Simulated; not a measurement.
**Polymorphs of NbTe8Mo3**

Level of theory: DFT PBE, scalar-relativistic, plane waves, PAW. Settings: cutoff 420 eV, Γ-centred meshes spaced at most about 0.3 Å⁻¹, and about 0.25 Å⁻¹ or finer for metals (2π included), Gaussian smearing. Spin is collinear in cells that carry moments; the others ran without spin or lost their moments.

Formation energies are uncorrected and refer to the elements' standard structures at the same level.

Temperature and zero-point effects are left out. Only the structures computed here compete, so a lower one can exist. The k mesh leaves some 4 meV/atom of noise in the energy of each metallic cell. Weakly bound directions are ill-defined at this level, which has no dispersion term (P-6m2 at 27.9 Å³/atom, P-6m2 at 32.1 Å³/atom, P-3m1 at 29.1 Å³/atom, P-3m1 at 28.6 Å³/atom), and this can change margins and order among such cells. Spin–orbit coupling, which can matter for Te, is left out. The reference form of Te is held partly by dispersion forces, which this level lacks. The magnetic state reached may not be the lowest.

Invented guesses were relaxed alike, and ends that match in structure, energy and magnetic state were merged. ΔE counts from the first row. Coordination counts Te atoms around Mo and Nb (those within 1.25 times the shortest such distance or 1.15 times the sum of covalent radii). The ends were matched against large subsets of the Crystallography Open Database and the Materials Project, so a missing match doesn't prove that a structure is unreported.

| # | reached from | type and space group | atoms | Å³/atom | coordination | ΔE (meV/atom) | gap on mesh (eV) | moments | in databases |
| --- | --- | --- | --- | --- | --- | --- | --- | --- | --- |
| 1 | Nb and Mo ordered on 2H molybdenite sites | P-6m2 (No. 187) | 12 | 27.9 | Nb 6, Mo 6 | 0 | 0.00 | none | no match |
| 2 | Nb/Mo ordered on a cell of Te2Mo | P-6m2 (No. 187) | 12 | 32.1 | Nb 6, Mo 6 | 4 | 0.00 | parallel, 0.3 μB | no match |
| 3 | Nb/Mo ordered on a cell of NbTe2 | P-3m1 (No. 164) | 12 | 29.1 | Nb 6, Mo 6 | 117 | 0.00 | none | no match |
| 4 | Nb/Mo ordered on a cell of NbTe2 | P-3m1 (No. 164) | 12 | 28.6 | Nb 6, Mo 6 | 134 | 0.00 | none | no match |

The first two are tied within the noise. The first: Space group P-6m2 (No. 187), hexagonal, a = 3.590 Å, c = 29.991 Å. Nb is surrounded by 6 Te at 2.80 Å; around Te on its first site lie 3 Mo at 2.74 Å; around Te on its second site lie 3 Nb at 2.80 Å; around Te on its third site lie 3 Mo at 2.74 Å; Mo on a site of symmetry 3m is surrounded by 6 Te at 2.74 Å; 2 more sites not described. Its energy over the elements is −0.30 eV/atom. A negative formation energy is needed for stability but isn't enough: competing phases decide. An observed structure of this formula, if there is one, may be missing.

```
Nb Te Mo
1.0
     3.59004    0.00000    0.00000
    -1.79502    3.10907    0.00000
     0.00000    0.00000   29.99143
Nb Te Mo
1 8 3
Cartesian
  1.7950 1.0364 14.9957
  0.0000 2.0727 28.1953
  0.0000 2.0727 13.1147
  1.7950 1.0364 20.6648
  1.7950 1.0364 5.7346
  0.0000 2.0727 1.7961
  0.0000 2.0727 16.8768
  1.7950 1.0364 24.2569
  1.7950 1.0364 9.3267
  0.0000 2.0727 22.4604
  0.0000 2.0727 7.5310
  1.7950 1.0364 0.0000
```

The second: Space group P-6m2 (No. 187), hexagonal, a = 3.585 Å, c = 34.606 Å. Nb has 6 Te at 2.80 Å; Te on its first site is surrounded by 3 Mo at 2.74 Å; Te on its second site has 3 Mo at 2.74 Å; Mo on a site of symmetry 3m has 6 Te at 2.74 Å; 3 more sites not described. Counting Te atoms around Mo and Nb, the first and the second both have Nb 6, Mo 6. Shaken at random and relaxed again, row 1 came back. Shaken at random and relaxed again, row 2 came back. Cells without such a test can be saddle points.

```yaml
crystal:
  lattice:
    - [3.58473, 0.00000, 0.00000]
    - [-1.79237, 3.10447, 0.00000]
    - [0.00000, 0.00000, 34.60570]
  atoms:
    - { symbol: Nb, position: [0.00000, 0.00000, 0.00000] }
    - { symbol: Te, position: [0.33333, 0.66667, 0.19829] }
    - { symbol: Te, position: [0.33333, 0.66667, 0.44806] }
    - { symbol: Te, position: [0.33333, 0.66667, 0.69782] }
    - { symbol: Te, position: [0.33333, 0.66667, 0.94537] }
    - { symbol: Te, position: [0.33333, 0.66667, 0.05463] }
    - { symbol: Te, position: [0.33333, 0.66667, 0.30218] }
    - { symbol: Te, position: [0.33333, 0.66667, 0.55194] }
    - { symbol: Te, position: [0.33333, 0.66667, 0.80171] }
    - { symbol: Mo, position: [0.00000, 0.00000, 0.25023] }
    - { symbol: Mo, position: [0.00000, 0.00000, 0.50000] }
    - { symbol: Mo, position: [0.00000, 0.00000, 0.74977] }
```

Some types were kept out of the candidates beforehand, so the set may lack a known form.
